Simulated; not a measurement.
# Al2ZnSe4: the cost of one run

Program: an electronic-structure code. Level of theory: DFT PBE, scalar-relativistic, plane waves, PAW. These are calculated values, not measurements.

2 further runs of the same task are left out: 2 that didn't finish.

## Step 1: Starting point

The structure is tetragonal, space group I-4 (No. 82). The conventional cell has a = 5.503 Å, b = 5.503 Å, c = 10.900 Å, α = 90.00°, β = 90.00°, γ = 90.00°. Al (site symmetry -4) has 4 Se at 2.38 Å as nearest neighbours. Zn (site symmetry -4) is surrounded by 4 Se at 2.44 Å. Se (site symmetry 1) is surrounded by 2 Al at 2.38 Å and 1 Zn at 2.44 Å.

Structure file:

```xyz
7
Lattice="-2.7515 2.7515 5.4500 2.7515 -2.7515 5.4500 2.7515 2.7515 -5.4500" Properties=species:S:1:pos:R:3 pbc="T T T"
Al    0.0000    2.7515    2.7250
Al    0.0000    0.0000    5.4500
Zn    0.0000    0.0000    0.0000
Se    1.4308    1.3758    1.4170
Se    1.3758    4.0722   -1.4170
Se    1.3207    1.3758    6.8670
Se    1.3758   -1.3207    4.0330
```

Source of the structure: the Crystallography Open Database.

(A quick probe on a coarse mesh, which set the mesh and smearing, is not shown.)

## Step 3: The relaxation

The input, input.yaml:

```yaml
crystal:
  lattice:
    - [-2.7515, 2.7515, 5.45]
    - [2.7515, -2.7515, 5.45]
    - [2.7515, 2.7515, -5.45]
  atoms:
    - { symbol: Al, position: [0.75, 0.25, 0.5] }
    - { symbol: Al, position: [0.5, 0.5, 0.0] }
    - { symbol: Zn, position: [0.0, 0.0, 0.0] }
    - { symbol: Se, position: [0.38, 0.39, 0.51] }
    - { symbol: Se, position: [0.61, 0.12, 0.99] }
    - { symbol: Se, position: [0.88, 0.87, 0.49] }
    - { symbol: Se, position: [0.13, 0.62, 0.01] }
basis:
  ecutwfc: 420
kpoints:
  mp_grid: { grid: [8, 8, 8] }
hamiltonian:
  xc: pbe
scf:
  occupations: { method: gaussian, width: 0.02 }
output:
  forces: true
  stress: true
  eigenvalues: true
  write_density: true
  write_potential: true
  elf: true
  volumetric_format: npy
relax:
  adjacent_minimum: "off"
  f_tol: 0.005
  max_steps: 80
  cell: { stress_tol: 0.05 }
```

The run is started by

```console
$ dft run input.yaml --threads 2 --pin off --max-ram 5120MiB --backend cpu --events-out ev --progress --plain --runs-dir out
```

**Question.** How long does this run take on 2 threads of Arm Neoverse V2, shared host, and how much memory does it need?

About 2.9 min, with a peak of 0.79 GiB.
